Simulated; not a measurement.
## Polymorphs of Sn3GeO4

Theory: DFT PBE, scalar-relativistic, plane waves, PAW. All cells share a 420 eV cutoff and Γ-centred k meshes spaced at most about 0.3 Å⁻¹ (2π included). No spin polarisation.

Energies over the elements count from the elements' standard structures at the same level (O₂ as a molecule), with no fitted energy shifts. The references include grey tin.

Temperature and zero-point effects are left out. Only the structures computed here compete, so a lower one can exist. No dispersion correction is applied, so the spacing and binding between layers, chains or molecules are poorly described (Cm, P4mm at 18.0 Å³/atom), and this can change margins and order among such cells. Kohn–Sham gaps at this level usually fall short of measured ones.

Invented guesses were relaxed alike, and ends that match in structure were merged. ΔE counts from the first row. Coordination counts O atoms around Ge and Sn (those within 1.25 times the shortest such distance or 1.15 times the sum of covalent radii; a plus sign parts nearer from farther groups; a slash parts the counts of unlike sites). The ends were matched against large subsets of the Crystallography Open Database and the Materials Project, so a missing match doesn't prove that a structure is unreported.

```
#                                        reached from  type and space group  atoms  Å³/atom    coordination  ΔE (meV/atom)  gap on mesh (eV)  in databases
1  a relaxed cell, shaken at random and relaxed again            Cm (No. 8)      8     18.8  Sn 2+2/4, Ge 3              0              0.56      no match
2                      Ge/Sn ordered on a cell of SnO         P4mm (No. 99)      8     18.0      Sn 4, Ge 4              8              0.72      no match
3                      Ge/Sn ordered on a cell of SnO         P4mm (No. 99)      8     18.0      Sn 4, Ge 4             15              0.80      no match
```

The lowest: Space group Cm (No. 8), monoclinic, a = 7.882 Å, b = 7.451 Å, c = 5.127 Å, β = 91.0°. Around Sn on a site of symmetry 1 lie 1 O at 2.12 Å and 3 O at 2.28–2.34 Å; Sn on a site of symmetry m is surrounded by 2 O at 2.10–2.17 Å and 2 O at 2.47 Å; Ge has 3 O at 1.95–2.00 Å; O on a site of symmetry m is surrounded by 3 Sn at 2.10–2.12 Å; O on a second site of symmetry m is surrounded by 1 Ge at 2.00 Å, 1 Sn at 2.17 Å and 2 Sn at 2.32 Å; 1 more site not described. Its energy over the elements is −1.212 eV/atom. A negative formation energy is needed for stability but isn't enough: competing phases decide. An observed structure of this formula, if there is one, may be missing.

```
Sn Ge O
1.0
     3.94100   -3.72551    0.00000
     3.94100    3.72551    0.00000
    -0.08857    0.00000    5.12630
Sn Ge O
3 1 4
Direct
  0.99834 0.49636 0.77360
  0.49636 0.99834 0.77360
  0.49722 0.49722 0.24052
  0.96653 0.96653 0.21304
  0.29916 0.29916 0.96054
  0.73686 0.73686 0.03902
  0.21719 0.79141 0.00150
  0.79141 0.21719 0.00150
```

The second: Space group P4mm (No. 99), tetragonal, a = 5.382 Å, c = 4.967 Å. Sn on a site of symmetry 2mm is surrounded by 4 O at 2.24 Å; Sn on a site of symmetry 4mm has 4 O at 2.27 Å; Ge is surrounded by 4 O at 2.11 Å; O has 1 Ge at 2.11 Å, 3 Sn at 2.24–2.27 Å and 4 O at 2.64–2.74 Å. Counting O atoms around Ge and Sn, the first has Sn 2+2/4, Ge 3 and the second has Sn 4, Ge 4. Shaken at random and relaxed again, row 2 falls into row 1, 8 meV/atom lower, so it is a saddle point or a shallow minimum. Cells without such a test can be saddle points.

```xyz
8
Lattice="5.3823 0.0000 0.0000 0.0000 5.3823 0.0000 0.0000 0.0000 4.9673" Properties=species:S:1:pos:R:3 pbc="T T T"
Sn    0.0000    2.6912    1.1574
Sn    2.6912    0.0000    1.1574
Sn    2.6912    2.6912    3.7595
Ge    0.0000    0.0000    3.9671
O     4.0617    1.3206    4.9406
O     1.3206    4.0617    4.9406
O     4.0617    4.0617    4.9406
O     1.3206    1.3206    4.9406
```

Some types were kept out of the candidates beforehand, so the set may lack a known form.
